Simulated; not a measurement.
PtSe2 as a single layer and stacked, in the program: the sheet was relaxed with r2SCAN, the bulk with r2SCAN+rVV10. The cells were built from prototypes, so some may not be known phases; spin polarisation is off.

- 2H monolayer: in-plane lattice: a = 3.601 Å, b = 3.601 Å, γ = 120.0°; thickness between the outer nuclei 2.95 Å. Pt has 6 Se at 2.55 Å; Se has 3 Pt at 2.55 Å.
- 2H-MoS2 type: the symmetry is P6_3/mmc (No. 194, hexagonal); a = 3.597 Å, c = 11.255 Å in the conventional setting, 21.01 Å³ an atom. Pt is surrounded by 6 Se at 2.55 Å; Se is surrounded by 3 Pt at 2.55 Å.

Bulk gaps (eV; d direct, i indirect): 2H-MoS2 type: r2SCAN none (overlap 0.94).

Task: What happens to the gap in the single layer?

Result: r2SCAN none (overlap 0.85) eV. With r2SCAN that is +0.09 eV against 2H-MoS2 type.

Task: How does the in-plane lattice length compare?

Result: 3.601 Å in the sheet, 3.597 Å in 2H-MoS2 type (the functionals differ).

Spin-orbit coupling is left out, which matters wherever the heavy atoms make up the band edges.

Overlapping bands make a metal at that level, for which these meshes are coarse; small forces, stresses and energy differences are uncertain.

Cost: 8 timed runs behind this (inputs of 3 to 6 atoms) needed 8.8 to 63 s of wall time each (median 20 s), on 2 threads of AMD EPYC 7R13 (Zen 3), plus one NVIDIA H100 GPU for 2 of the runs. The hosts were shared, and the program was a development build.
